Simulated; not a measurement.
CdO: strain and displacement

```xyz
2
Lattice="0.0000 2.5671 2.5671 2.5671 0.0000 2.5671 2.5671 2.5671 0.0000" Properties=species:S:1:pos:R:3 pbc="T T T"
Cd    0.0000    0.0000    0.0000
O     1.2835    1.2835    1.2835
```

Atoms are numbered in the order listed.

The conventional cell has a = 5.134 Å, b = 5.134 Å, c = 5.134 Å, α = 90.00°, β = 90.00°, γ = 90.00°. Around Cd (atom 1) lie 4 O at 2.22 Å. O (atom 2) has 4 Cd at 2.22 Å as nearest neighbours.

The cell was built from the zincblende type and relaxed in the same program, and has space group F-43m; it needn't be a known or the stable phase.

Level of theory: DFT, PBE, all-electron LAPW, scalar-relativistic.

Sampling and basis: a Γ-centred 13×13×13 k mesh, Fermi–Dirac smearing of 0.05 eV, basis error target 0.5 meV/atom, no spin polarisation.

The unchanged cell is at 0.08 GPa, so energy changes include a term −P ΔV where the volume moves.

In a metal, stresses and small energies carry noise from the k mesh.

x, y and z are the Cartesian axes of the cell as listed; fractional coordinates follow a strain, and an engineering shear is twice the off-diagonal strain component.

(1) With this change (z strained by -1.5 % at fixed volume), what becomes of the energy and stress?

(2) With this change (x and y strained by -2 %, z held), what becomes of the energy and stress?

(3) With this change (atom 2 (O) moved by (0.0000, 0.0000, 0.0300) Å), what becomes of the energy and stress and forces?

(4) What force constant does this one finite step give for O2 along its displacement (all its periodic images move with it)?

Results:

(1) Energy change under 1 meV/atom; stress change (xx, yy, zz, yz, xz, xy) -0.14, -0.14, 0.20, 0.00, 0.00, 0.00 GPa, compression positive.

(2) Energy change +9 meV/atom; stress change (xx, yy, zz, yz, xz, xy) 4.17, 4.17, 3.95, 0.00, 0.00, 0.00 GPa, compression positive.

(3) Energy change +1 meV/atom; stress change (xx, yy, zz, yz, xz, xy) 0.06, 0.06, 0.00, 0.00, 0.00, -0.92 GPa, compression positive; change of the force on O2 (0.000, 0.000, -0.150) eV/Å.

(4) k = −ΔF·u/|u|² = 4.99 eV/Å², so the force pulls the atom back.

Timing: 4 timed runs behind this (inputs of 2 atoms) took 50 s to 2.8 min of wall time each, on one thread of Arm Neoverse V1 or Arm Neoverse V2. Launch command: `dft run input.yaml --threads 1 --pin off --max-ram 2048MiB --backend cpu --events-out ev --progress --plain --runs-dir out`. The hosts were shared with other jobs. The program was a development build.
